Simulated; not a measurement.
Input

```yaml
crystal:
  lattice:
    - [5.1200053117, 0.0, 0.0]
    - [-2.5600026558, 4.4340546675, 0.0]
    - [0.0, 0.0, 2.9967901193]
  atoms:
    - { symbol: Li, position: [1.0, 0.0, 1.0] }
    - { symbol: Li, position: [0.3333333333, 0.6666666667, 0.5] }
    - { symbol: Li, position: [0.6666666667, 0.3333333333, 0.5] }
hamiltonian:
  xc: pbe
  pseudopotentials:
    kind: paw
    paw:
      Li: "pseudopotentials/Li.paw"
basis:
  ecutwfc: 420
  fft_grid_basis: typed
kpoints:
  mp_grid: { grid: [8, 8, 12], shift: [0, 0, 0] }
magnetization:
  spin_polarized: false
scf:
  occupations: { method: fermi_dirac, width: 0.1 }
  lower_state_search: "off"
output:
  stress: true
  write_density: true
  write_potential: true
  elf: true
  volumetric_format: npy
```

and its output:

```
Engine: dft, x86_64-unknown-linux-gnu
Pseudopotentials: kind: paw
Pseudopotential: Li, paw, valence charge 3, recommended cutoff 420 eV (normal) 
Functional definition: PBE
  parameter kappa = 0.804
  parameter beta = 0.06672455060314922
  exchange = pbe_x(kappa = kappa, mu = beta*pi^2/3)
  correlation = pbe_c(beta = beta)
Crystal: 3 atoms, lattice volume = 68.034 Å³
Basis set: ecut = 420 eV, 1313 PW (Γ)
Bands: 9, of which v1, the nominal top of the filled ones, is band 5 counted from 1 (4 counted from 0)
Symmetry: 24 space group operations
Space group: P6/mmm (ITA 191), of the structure as read, at distance tolerance 4.1e-5 Å
k-points: 70 of 768
Non-local potential: Li, projectors of the file, l = 0: 3, l = 1: 2, l = 2: 1
PAW form: soft (Blöchl's): semilocal exchange-correlation on the pseudo side does not see the compensation charge
PAW one-centre angular grid: Li, 110 points (default); XC on 64 Gauss nodes
Initial density: superposition of atomic densities (neutral atoms: chi_scale 0, normalization atom), corrected by the library's trained network
Initial wavefunctions: pseudopotential atomic-orbital guess
Functional: x = pbe(κ = 0.804, μ = 0.2195149727645171), c = pbe(β = 0.06672455060314922)
SCF iter   1: F=—  HF=-614.017201 eV  |F-HF|=—  |Δ(HF+E_count)|=         —  Δρ=7.55e-4  dr2=1.03e-3  ethr=1.77e-3  ⟨swp⟩=4.1  Hψ=3743  notcnv=0
SCF iter   2: F=—  HF=-614.016987 eV  |F-HF|=—  |Δ(HF+E_count)|=   2.14e-4  Δρ=5.24e-4  dr2=5.18e-4  ethr=1.14e-5  ⟨swp⟩=1.0  Hψ=1190  notcnv=0
SCF iter   3: F=—  HF=-614.016910 eV  |F-HF|=—  |Δ(HF+E_count)|=   7.68e-5  Δρ=8.01e-5  dr2=1.29e-5  ethr=5.75e-6  ⟨swp⟩=1.1  Hψ=640  notcnv=0
SCF iter   4: F=—  HF=-614.016908 eV  |F-HF|=—  |Δ(HF+E_count)|=   2.53e-6  Δρ=3.51e-6  dr2=5.85e-9  ethr=1.43e-7  ⟨swp⟩=1.7  Hψ=700  notcnv=0
iter 5 did not close the SCF: its close was put off for the readings that it lacked (scf_convergence_deferred on its scf_iter line)
SCF iter   5: F=-614.016908 eV  HF=-614.016908 eV  |F-HF|=5.26e-10  |Δ(HF+E_count)|=   9.12e-9  Δρ=6.05e-7  dr2=8.67e-10  ethr=6.50e-11  ⟨swp⟩=2.7  Hψ=1001  notcnv=0
SCF iter   6: F=-614.016908 eV  HF=-614.016908 eV  |F-HF|=1.14e-13  |Δ(HF+E_count)|=  2.99e-10  Δρ=6.75e-8  dr2=1.69e-12  ethr=9.64e-12  ⟨swp⟩=3.7  Hψ=2421  notcnv=0
SCF 1 converged in 6 iterations: F = -614.016908 eV  dr2 = 1.69e-12
SCF converged after 6 iterations
Free energy (F): -614.016908 eV
Harris-Foulkes:  -614.016908 eV  (|F-HF|=1.14e-13)
Internal energy: -613.966703 eV  (E = F + TS)
E sigma→0 (E₀):  -613.991805 eV
Entropy (-TS):   -0.050204 eV (-16.735 meV/atom)
Fermi energy:    0.676269 eV
--- Per-component energies (eV) ---
  E_band       = -278.170510
  E_kinetic    = 62.535856
  E_local      = -407.084075  (includes V_loc(G=0)·N_el)
  E_nonlocal   = -99.873181
  E_hartree    = 121.176407
  E_xc         = -29.677596
  E_vxc        = -38.185071  (∫ρ·V_xc dr)
  E_paw        = -62.993456  (= ΣΔE_a)
  E_vpaw       = -37.916878  (= ΣTr[D̂ρ^β])
  E_aug_tail   = 0.000030  (compensation charges beyond the density's cutoff)
  E_ewald      = -198.050689
  E_smearing   = -0.050204  (= −TS)
  E_closure    = 0.000000  (closes the sum)
  Σ components = -614.016908   (vs F -614.016908, Δ=0.00e0)
--- Stress (GPa, compression-positive) ---
       -1.340158      -0.000000       0.000000
       -0.000000      -1.340158       0.000000
        0.000000       0.000000      -1.097874
  P = ⅓ Tr σ = -1.2594 GPa (-12.594 kbar)
--- Band table (eV; the first three rows and the last of 70) ---
  k-point 0: bands = ["-46.0830", "-46.0697", "-45.9765", "-2.7391", "2.6659", "2.6659", "2.7250", "2.7250", "5.8994"]
  k-point 1: bands = ["-46.0824", "-46.0692", "-45.9760", "-2.6497", "2.7769", "2.7769", "2.8392", "2.8392", "5.7507"]
  k-point 2: bands = ["-46.0810", "-46.0679", "-45.9747", "-2.3814", "3.1080", "3.1080", "3.1816", "3.1816", "5.1898"]
  k-point 69: bands = ["-46.0698", "-46.0680", "-45.9693", "1.4672", "1.6342", "2.1828", "3.5031", "3.8160", "4.5025"]
```

Launched by

```sh
dft run input.yaml --threads 1 --pin off --max-ram 3584MiB --backend cpu --events-out ev --progress --plain --runs-dir out
```

On 1 thread of Intel(R) Xeon(R) Platinum 8259CL CPU @ 2.50GHz (Skylake/Cascade Lake) (shared host) this took about 6.4 s of wall time and 5.2 s of CPU time.
